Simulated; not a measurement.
**Li$_{2}$O (Fm-3m): G0W0 and the choice of datasets**

```xyz
3
Lattice="0.0000 2.2292 2.2292 2.2292 0.0000 2.2292 2.2292 2.2292 0.0000" Properties=species:S:1:pos:R:3 pbc="T T T"
O     0.0000    0.0000    0.0000
Li    1.1146    1.1146    1.1146
Li    3.3437    3.3437    3.3437
```

Held fixed:

```json
{
 "orbitals": "PBE",
 "k mesh": "4×4×4",
 "empty bands": "143",
 "response cutoff": "200 eV",
 "frequencies": "contour deformation",
 "q → 0 term": "analytic weight of Carrier, Rohra and Görling",
 "band sums": "cut at the band count"
}
```

The gap is read from Γ to k = (0, -0.5, -0.5), linearised, between the Kohn-Sham band edges among the points solved. The direct gap is read between the top filled and lowest empty Kohn-Sham band at Γ. ε∞ is the electronic dielectric constant on this mesh.

```csv
"datasets, wave cutoff",KS gap (eV),G0W0 gap (eV),direct at Γ (eV),ε∞
"all-electron, 3300 eV",5.19,7.63,8.71,2.8
"hard PAW, 700 eV",5.19,7.62,8.70,2.8
"hand-made PAW, accurate, 900 eV",5.19,7.63,8.70,2.8
"hand-made PAW, 930 eV",5.19,?,?,?
"JTH PAW, 700 eV",5.18,7.53,8.60,2.8
"soft PAW (1st gen.), 420 eV",5.19,7.58,8.65,2.8
"norm-conserving, 1240 eV",5.19,7.52,8.58,2.8
"all-electron, no relativity, 3300 eV",5.20,7.64,8.74,2.8
```

(1) Fill in the row for hand-made PAW, 930 eV.

Answers

(1) G0W0 gap 7.63 eV, direct at Γ 8.71 eV, ε∞ 2.8.

The cell is a model at fixed atoms and needn't be the relaxed known crystal. Soft PAW datasets can miss an all-electron G0W0 gap by more than 5 %. With norm-conserving pseudopotentials the core–valence exchange is only approximate, which can shift gaps by tenths of an eV and RPA lattice constants by most of a per cent. Points k are given in fractions of the reciprocal vectors. The mesh is coarse, so these are values at the stated settings, not converged ones. Band sums or response are cut, so the gap isn't at its basis limit. The gap is read on the mesh, and the crystal's band edges can lie off it.
